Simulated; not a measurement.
Computed with an electronic-structure code, DFT PBE, scalar-relativistic, plane waves, PAW. All cells share a 420 eV cutoff and Γ-centred k meshes spaced at most about 0.3 Å⁻¹ (about 0.25 or finer for metals, 2π included). Spin is collinear in cells that carry moments; the others ran without spin or lost their moments.

These are static total energies at zero pressure.

Two relaxed structures of VMoS3:

A. (no moments)

```
CELL_PARAMETERS angstrom
4.12053 0.00000 0.00000
0.00000 3.92991 2.53689
0.00000 -3.92991 2.53689
ATOMIC_POSITIONS crystal
V 0.50000 0.52514 0.52514
Mo 0.00000 0.89621 0.89621
S 0.50000 0.08806 0.72854
S 0.50000 0.72854 0.08806
S 0.00000 0.36905 0.36905
```

B. (opposed, unequal moments (V +1.5, V -0.5 μB) on the magnetic atoms; signs in the order of the file + − 0 0 0 0 0 0 0 0)

```
CELL_PARAMETERS angstrom
2.84343 1.64166 5.89537
-2.84343 1.64166 5.89537
0.00000 -3.28331 5.89537
ATOMIC_POSITIONS crystal
V 0.50000 0.50000 0.50000
V 0.00000 0.00000 0.00000
Mo 0.33210 0.33210 0.33210
Mo 0.66790 0.66790 0.66790
S 0.23686 0.59106 0.91462
S 0.91462 0.23686 0.59106
S 0.59106 0.91462 0.23686
S 0.76314 0.40894 0.08538
S 0.08538 0.76314 0.40894
S 0.40894 0.08538 0.76314
```

Task: Which is lower in energy, and by how much?

Result: B is lower, by 0.35 eV/atom. A has space group Amm2 (No. 38), 16.4 Å³/atom and no gap on its mesh; B has space group R-3 (No. 148), 16.5 Å³/atom and no gap. Their magnetic states differ too, which can make part of the margin. In A, around V lie 2 S at 2.21 Å, 2 S at 2.40 Å, 2 S at 2.59 Å and 2 Mo at 2.79 Å; Mo has 5 S at 2.40–2.50 Å, 1 S at 2.67 Å and 2 V at 2.79 Å; S on a site of symmetry m has 1 V at 2.40 Å, 2 Mo at 2.50 Å, 1 V at 2.59 Å and 3 S at 2.77–2.83 Å; 1 more site not described. In B, V on its first site is surrounded by 6 S at 2.40 Å and 2 Mo at 2.97 Å; around Mo lie 6 S at 2.44–2.47 Å, 1 V at 2.97 Å, 3 V at 3.28 Å and 3 Mo at 3.28 Å; S has 2 V at 2.38–2.40 Å and 2 Mo at 2.44–2.47 Å; 1 more site not described. Both come from invented guesses. The lowest form computed isn't among them: it has the ilmenite type, space group R-3 (No. 148), 16.5 Å³/atom and lies 14 meV/atom below the best shown.

In Amm2 an odd number of electrons in the primitive cell allows no gap without spin; a larger cell or a magnetic state could open one. A magnetic state wasn't ruled out in cells without spin, among them Amm2. No Hubbard U is applied to the 3d shell of V. The magnetic state reached may not be the lowest. Cells relaxed within their symmetry can be saddle points. Some candidate types were left out of the draw beforehand, so a known form may be missing.
